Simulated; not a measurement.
LaY₃N₄ as one 8-atom ordering (P3m1) on the wurtzite lattice (it has left that coordination) at its r2SCAN geometry, run in a plane-wave code at 3 levels of theory. The calculation is spin-unpolarised, and the structure need not be a phase that has been made.

The r2SCAN input:
```yaml
crystal:
  lattice:
    - [4.0465295269, 0.0, 0.0]
    - [-2.0232647635, 3.5043973675, 0.0]
    - [0.0, 0.0, 10.3672487984]
  atoms:
    - { symbol: "Y", position: [0.3333333333, 0.6666666667, -0.0062098654] }
    - { symbol: "Y", position: [0.3333333333, 0.6666666667, 0.4661072733] }
    - { symbol: "Y", position: [0.6666666667, 0.3333333333, 0.2279144643] }
    - { symbol: La, position: [0.6666666667, 0.3333333333, 0.7248399402] }
    - { symbol: "N", position: [0.3333333333, 0.6666666667, 0.2142246223] }
    - { symbol: "N", position: [0.3333333333, 0.6666666667, 0.6914540041] }
    - { symbol: "N", position: [0.6666666667, 0.3333333333, 0.4513656129] }
    - { symbol: "N", position: [0.6666666667, 0.3333333333, 0.9803039481] }
kpoints:
  mp_grid: { grid: [12, 12, 4] }
  band_path:
    path:
      - [0.0, 0.0, 0.0]
      - [0.5, 0.0, 0.0]
      - [0.3333333333, 0.3333333333, 0.0]
      - [0.0, 0.0, 0.5]
      - [0.5, 0.0, 0.5]
      - [0.3333333333, 0.3333333333, 0.5]
      - [0.3333333333, 0.3333333333, 0.35]
    npoints: 1
hamiltonian:
  xc: r2scan
scf:
  occupations: { method: fixed }
  n_extra_bands: 6
output:
  forces: true
  stress: true
  eigenvalues: true
```

Main results, then, where recorded, the levels near the gap in eV from the Fermi energy (columns number the bands from 0), one row a point of the path (Γ, M, K, A, L, H, H–K (0.30)):
```
Crystal: 8 atoms, lattice volume = 147.014 Å³
Symmetry: 6 space group operations
Space group: P3m1 (ITA 156)
```
```
Basis set: ecut = 500 eV, 3727 PW (Γ)
k-points: 69 of 576 (time reversal used)
SCF converged after 8 iterations
Free energy (F): -19396.986576 eV
Fermi energy:    9.388444 eV
--- Forces (eV/Å), atoms counted from 1 ---
  atom   1  Y       0.00000      0.00000    -0.00141
  atom   2  Y       0.00000      0.00000      0.00200
  atom   3  Y       0.00000      0.00000    -0.00012
  atom   4  La      0.00000      0.00000    -0.00046
  atom   5  N       0.00000      0.00000      0.00081
  atom   6  N       0.00000      0.00000    -0.00108
  atom   7  N       0.00000      0.00000    -0.00223
  atom   8  N       0.00000      0.00000      0.00244
--- Stress (GPa, compression-positive) ---
       -0.001796       0.000000       0.000000
        0.000000      -0.001796       0.000000
        0.000000       0.000000      -0.009645
  P = ⅓ Tr σ = -0.0044 GPa (-0.044 kbar)
```
```tsv
band_29	band_30	band_31	band_32	band_33	band_34
-1.796	-0.994	-0.248	2.144	3.404	3.556
-0.699	-0.674	-0.451	2.572	2.905	3.158
-0.761	-0.736	-0.167	1.863	2.131	2.696
-1.628	-1.419	-1.114	2.514	2.819	3.976
-0.900	-0.780	-0.413	2.724	3.286	3.358
-1.167	-0.985	0.000	2.008	2.232	2.463
-1.112	-0.925	-0.029	1.972	2.211	2.479
```

With r2SCAN the valence top lies at H and the conduction bottom at K, 1.86 eV higher; the smallest vertical gap, at H–K (0.30 of the way from H), is 2.00 eV.

**Question.** In the first input these blocks are replaced (the band path and keys that only write files left aside):
```yaml
kpoints:
  mp_grid: { grid: [6, 6, 2] }
hamiltonian:
  xc: hse06
```
What comes out?

**Answer.**
```
Basis set: ecut = 420 eV, 2867 PW (Γ)
k-points: 14 of 72 (time reversal used)
Exchange kernel: α = 0.2500, screened, ω = 0.2079 Å⁻¹, Wigner–Seitz truncation, v(0) = 1046.4482 eV·Å³, q-mesh 6×6×2
hybrid outer 1: dexx = +4.492e-2 eV, tail = 8.24e-5 eV
hybrid outer 2: dexx = +2.417e-6 eV, tail = 2.92e-8 eV, Δε = 3.31e-3 eV, ΔF = 7.23e-3 eV/Å
hybrid SCF converged: 2 outer / 15 inner (+5 warm-up)
Free energy (F): -19355.821883 eV
Fermi energy:    8.893315 eV
--- Forces (eV/Å), atoms counted from 1 ---
  atom   1  Y       0.00000      0.00000      0.11636
  atom   2  Y       0.00000      0.00000      0.03751
  atom   3  Y       0.00000      0.00000      0.05347
  atom   4  La      0.00000      0.00000    -0.08126
  atom   5  N       0.00000      0.00000    -0.05898
  atom   6  N       0.00000      0.00000      0.03006
  atom   7  N       0.00000      0.00000    -0.04413
  atom   8  N       0.00000      0.00000    -0.05298
--- Stress (GPa, compression-positive) ---
       -0.945737       0.000000       0.000000
        0.000000      -0.945737       0.000000
        0.000000       0.000000      -1.280336
  P = ⅓ Tr σ = -1.0573 GPa (-10.573 kbar)
```
```tsv
band_29	band_30	band_31	band_32	band_33	band_34
-1.898	-1.105	-0.217	2.746	4.217	4.340
-0.702	-0.687	-0.474	3.289	3.626	3.887
-0.819	-0.741	-0.157	2.461	2.776	3.386
-1.705	-1.566	-1.160	3.169	3.472	4.875
-0.930	-0.807	-0.426	3.452	3.991	4.154
-1.234	-1.019	0.000	2.636	2.910	3.156
-1.167	-0.952	-0.027	2.594	2.882	3.162
```
The HSE06 gap is indirect, 2.46 eV (H to K), below the direct gap of 2.62 eV at K. With the atoms held, the mean pressure is -1.1 GPa (compression positive). The stress of a hybrid is loosely converged here.

PBE0. Against the first input these blocks differ (the band path and keys that only write files left aside):
```yaml
kpoints:
  mp_grid: { grid: [6, 6, 2] }
hamiltonian:
  xc: pbe0
```

```
Basis set: ecut = 420 eV, 2867 PW (Γ)
k-points: 14 of 72 (time reversal used)
hybrid outer 1: dexx = +6.603e-2 eV, tail = 1.10e-4 eV
hybrid outer 2: dexx = +5.516e-6 eV, tail = 5.48e-8 eV, Δε = 2.98e-3 eV, ΔF = 7.97e-3 eV/Å
hybrid SCF converged: 2 outer / 16 inner (+5 warm-up)
Free energy (F): -19354.264365 eV
Fermi energy:    8.525133 eV
--- Forces (eV/Å), atoms counted from 1 ---
  atom   1  Y       0.00000      0.00000      0.11495
  atom   2  Y       0.00000      0.00000      0.03770
  atom   3  Y       0.00000      0.00000      0.05531
  atom   4  La      0.00000      0.00000    -0.08659
  atom   5  N       0.00000      0.00000    -0.05862
  atom   6  N       0.00000      0.00000      0.03735
  atom   7  N       0.00000      0.00000    -0.04429
  atom   8  N       0.00000      0.00000    -0.05574
--- Stress (GPa, compression-positive) ---
       -0.864045       0.000000       0.000000
        0.000000      -0.864045       0.000000
        0.000000       0.000000      -1.229074
  P = ⅓ Tr σ = -0.9857 GPa (-9.857 kbar)
```
```tsv
band_29	band_30	band_31	band_32	band_33	band_34
-1.922	-1.125	-0.203	3.426	4.925	5.083
-0.706	-0.684	-0.480	4.004	4.362	4.612
-0.827	-0.750	-0.160	3.161	3.489	4.102
-1.720	-1.594	-1.169	3.858	4.164	5.624
-0.932	-0.817	-0.429	4.169	4.716	4.896
-1.260	-1.039	0.000	3.339	3.626	3.877
-1.177	-0.969	-0.027	3.297	3.597	3.880
```

The PBE0 gap is indirect, 3.16 eV (H to K), below the direct gap of 3.32 eV at K. With the atoms held, the mean pressure is -1.0 GPa (compression positive). (The program warns that its thresholds are loose for a hybrid's stress.)

Small level splittings and stresses of the hybrids carry the error of their coarser meshes.

Totals of different functionals can't be compared.

The runs are scalar-relativistic, without spin-orbit coupling.

The meshes of the hybrids are coarse, so their gaps aren't converged to the digits shown.

Wall times with 8 atoms in the input: PBE band structure, 4.5 s; r2SCAN single point, 5.9 s; r2SCAN relaxation, 12 s; PBE relaxation, 15 s; HSE06 single point, 62 s; PBE0 single point, 62 s. They ran on 4 threads of AMD EPYC 9R45 (Zen 5). Launch command: `dft run input.yaml --threads 4 --pin off --max-ram 6451MiB --backend cpu --events-out ev --progress --plain --runs-dir out`. The times give a sense of scale, and aren't a controlled comparison. The hosts were shared, so the times are rough. The program was a development build.
